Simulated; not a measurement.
Relaxed free-standing sheet of LuIBr:

```
CELL_PARAMETERS angstrom
3.87687 0.00000 0.00000
-1.93843 3.35746 0.00000
0.00000 0.00000 32.00000
ATOMIC_POSITIONS crystal
Lu 0.00000 0.00000 0.50238
Br 0.33333 0.66667 0.55661
I 0.66667 0.33333 0.44101
```

These are results of DFT PBE+D3(BJ), scalar-relativistic, plane waves, PAW, not measurements. Settings: cutoff 420 eV, Γ-centred mesh 12×12×1 on the computed 3-atom cell, Gaussian smearing of 0.10 eV; no spin polarisation. The sheet is isolated along c (Coulomb cut-off).

```
Band gap on the sampled k points : none (metal)
Work function                    : 3.13 eV (top face), 2.90 eV (bottom face)
Bader charges (e)                : Lu1 1.54, Br2 -0.78, I3 -0.75
```

Spin-orbit coupling is left out, which matters for the bands of heavy elements. Spin polarisation was left out, and a magnetic state may lie lower. The sheet is a generated trial structure of the 1T type, which may not exist.

Run time: the PBE+D3(BJ) single point behind this (3 atoms in its input) took 43 s of wall time on 4 threads of Arm Neoverse V1, with a peak memory of 1 GiB. The host was shared, and the program was a development build.
